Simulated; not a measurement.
# La3In (antiAuCu3): zero-pressure volume and bulk modulus with PBE + D3(BJ)

An exercise on one series of results from a longer session: the logs are not shown, and one member is left open.

Program: an electronic-structure code. Level of theory: DFT PBE + D3(BJ), scalar-relativistic, plane waves, PAW. These are calculated values, not measurements.

### The system as given

Symmetry: Pm-3m, No. 221, cubic system. Conventional cell: a = 5.085 Å, b = 5.085 Å, c = 5.085 Å, α = 90.00°, β = 90.00°, γ = 90.00°. La (site symmetry 4/mmm) has 8 La at 3.60 Å and 4 In at 3.60 Å as nearest neighbours. In (site symmetry m-3m) is surrounded by 12 La at 3.60 Å.

Coordinates:

```cif
data_structure
_symmetry_space_group_name_H-M 'Pm-3m'
_symmetry_Int_Tables_number 221
_cell_length_a 5.0854
_cell_length_b 5.0854
_cell_length_c 5.0854
_cell_angle_alpha 90.000
_cell_angle_beta 90.000
_cell_angle_gamma 90.000
_cell_volume 131.52
loop_
_atom_site_label
_atom_site_type_symbol
_atom_site_symmetry_multiplicity
_atom_site_Wyckoff_symbol
_atom_site_fract_x
_atom_site_fract_y
_atom_site_fract_z
_atom_site_occupancy
La1 La 3 c 0.00000 0.50000 0.50000 1
In1 In 1 a 0.00000 0.00000 0.00000 1
```

At PBE, an earlier run found -0.32 GPa for this cell of 32.879 Å³/atom (6×6×6 mesh), a metal on this mesh.

The first run:

input.yaml

```yaml
crystal:
  lattice:
    - [5.085402317, 0.0, 0.0]
    - [0.0, 5.085402317, 0.0]
    - [0.0, 0.0, 5.085402317]
  atoms:
    - { symbol: La, position: [0.0, 0.5, 0.5] }
    - { symbol: La, position: [0.5, 0.5, 0.0] }
    - { symbol: La, position: [0.5, 0.0, 0.5] }
    - { symbol: In, position: [0.0, 0.0, 0.0] }
basis:
  ecutwfc: 420
  ecutrho_ratio: 4
kpoints:
  mp_grid: { grid: [6, 6, 6] }
hamiltonian:
  xc: pbe
  dispersion: d3bj
scf:
  occupations: { method: gaussian, width: 0.05 }
output:
  forces: true
  stress: true
  eigenvalues: true
```

On the command line:

```bash
dft run input.yaml --threads 4 --pin off --max-ram 6144MiB --backend cpu --events-out ev --progress --plain --runs-dir out
```

Steps of the session up to this table: At the given cell; Stepping to 32.352 Å³/atom; Stepping to 30.859 Å³/atom; Volume × 0.98 of the new zero; Volume × 1.02 of the new zero; Volume × 0.96 of the new zero; Volume × 1.04 of the new zero.

One table of the session follows, with a row left open; its other results are not shown here.

It belongs to the step «Energy and pressure against volume». 

```
volume (Å³/atom)  energy (meV/atom)  pressure (GPa)
          29.625               7.33            1.96
          30.242               1.81            0.94
          30.859               0.00            0.02
          31.476                  ?               ?
          32.094               6.24           -1.57
```

Q: Estimate the row for volume (Å³/atom) = 31.476 from the others.

Worked estimate for «energy (meV/atom)». A straight line through the neighbours (30.859, 0.00) and (32.094, 6.24) gives 0.00 + (6.24 − 0.00) × (31.476 − 30.859) / (32.094 − 30.859) = 3.12; a parabola fitted to 3 rows on both sides gives 1.47.

As computed: energy (meV/atom): 1.58; pressure (GPa): -0.81. In «energy (meV/atom)» the line misses by +1.54 and the parabola by -0.11.

Timing: 8 of the runs behind this (inputs of 4 atoms) took 1.3 to 1.4 s of wall time each (median 1.3 s), on 4 threads of Arm Neoverse V2. For example: PBE single point, 1.4 s. The hosts were shared, and the program was a development build.
